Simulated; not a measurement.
TiOF2 (P4mm) at 3 levels of theory

One geometry, relaxed with PBE; plane waves with PAW potentials, scalar-relativistic. No spin polarisation. +U rows take U_eff Ti 4.00 eV on the d shells. Gaps are the least over mesh and band path; pressure is positive in compression, and isn't given for hybrids.

```yaml
crystal:
  lattice:
    - [3.91873, 0.00000, 0.00000]
    - [0.00000, 3.91873, 0.00000]
    - [0.00000, 0.00000, 3.85127]
  atoms:
    - { symbol: Ti, position: [0.00000, 0.00000, 0.95239] }
    - { symbol: O, position: [0.00000, 0.00000, 0.51848] }
    - { symbol: F, position: [0.50000, 0.00000, 0.01456] }
    - { symbol: F, position: [0.00000, 0.50000, 0.01456] }
```

```json
{"level": "PBE", "cutoff (eV)": "420", "k mesh": "6×6×6", "gap (eV)": "2.98", "pressure (GPa)": "0.0"}
{"level": "HSE06", "cutoff (eV)": "420", "k mesh": "6×6×6", "gap (eV)": "4.94", "pressure (GPa)": "-"}
{"level": "PBE+U", "cutoff (eV)": "420", "k mesh": "6×6×6", "gap (eV)": "3.76", "pressure (GPa)": "1.7"}
```

It comes from a database structure that was distorted and then relaxed.

Wall time of the runs with 4 atoms in the input, where recorded: PBE cell relaxation, 23 s; PBE single point, 45 s; PBE+U single point, 58 s; HSE06 single point, 13 min. They ran on one thread of Intel Xeon Platinum 8488C (Sapphire Rapids). Each time covers all that its run computed. The hosts were shared, and the program was a development build.
